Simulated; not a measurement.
GdCd in the CsCl-type structure

Level of theory: DFT, PBE+U (U_eff = 6 eV on Gd 4f), scalar-relativistic, collinear spin; plane waves to 420 eV with PAW datasets, Γ-centred 8×8×8 mesh, 0.05 eV Gaussian smearing. The datasets are the program's generated set soft_2.

```cif
data_structure
_symmetry_space_group_name_H-M 'P 1'
_symmetry_Int_Tables_number 1
_cell_length_a 3.7857
_cell_length_b 3.7857
_cell_length_c 3.7857
_cell_angle_alpha 90.000
_cell_angle_beta 90.000
_cell_angle_gamma 90.000
_cell_volume 54.25
loop_
_atom_site_label
_atom_site_type_symbol
_atom_site_fract_x
_atom_site_fract_y
_atom_site_fract_z
_atom_site_occupancy
Gd1 Gd 0.00000 0.00000 0.00000 1
Cd1 Cd 0.50000 0.50000 0.50000 1
```

The structure was built from a prototype; whether the compound forms in it isn't claimed.

The geometry is fixed. Moments are started on Gd in several ways. q is the propagation vector of an order in a doubled cell, in units of this cell's reciprocal vectors; doubled cells take an equivalent mesh or are counted from a ferromagnetic run in the same cell, unless said otherwise. Energies count from the first row, the state in which the cell was relaxed.

Question: Rank the starts by the energy at which they end, lowest first (meV/atom from the last run of the relaxation).
A. antiparallel, q = (1/2, 1/2, 1/2)
B. ferromagnetic
C. antiparallel, q = (0, 0, 1/2)
D. antiparallel, q = (0, 1/2, 1/2)
E. no spin polarisation

Answer: B (0.0), C (18.4), D (32.3), A (44.1), E (6198.3).

```csv
start,largest typed moment (μB),ΔE (meV/atom),gap on the mesh (eV),P (GPa),final spin moments (μB)
ferromagnetic,8.13*,0.0,metal,0.0,Gd 7.40; Cd 0.07
no spin polarisation,0.00,6198.3,metal,0.7,none
"antiparallel, q = (0, 0, 1/2)",7.00*,18.4,metal,0.3,"Gd 7.30, -7.30"
"antiparallel, q = (0, 1/2, 1/2)",7.00*,32.3,metal,0.4,"Gd 7.29, -7.29"
"antiparallel, q = (1/2, 1/2, 1/2)",7.00*,44.1,metal,0.5,"Gd 7.20, -7.20"
```

A star marks runs that didn't start from the typed moments alone: they went on from the state of an earlier run.

The program noted a lower state or an instability beside: antiparallel, q = (0, 0, 1/2); antiparallel, q = (0, 1/2, 1/2); antiparallel, q = (1/2, 1/2, 1/2). The lower rows of the table may be what it saw.

The row without spin polarisation prices the pairing of the open shell's electrons, in one of several fillings that the shell can take under U, not a magnetic ordering energy.

Only orders that fit these small cells were tried, so the real crystal's order may be another.

Scalar-relativistic only: spin–orbit splittings of the heavy atoms' levels are missing. Site moments are of spin, integrated over atomic spheres.

Time and hardware: 7 of the runs behind this (inputs of 2 to 4 atoms) took 4 to 21 s of wall time each (median 7.5 s), on 2 threads of Arm Neoverse V2. Launch command: `dft run input.yaml --threads 2 --pin off --max-ram 2662MiB --backend cpu --events-out ev --progress --plain --runs-dir out`. The hosts were shared, so the times are rough. The program was a development build.
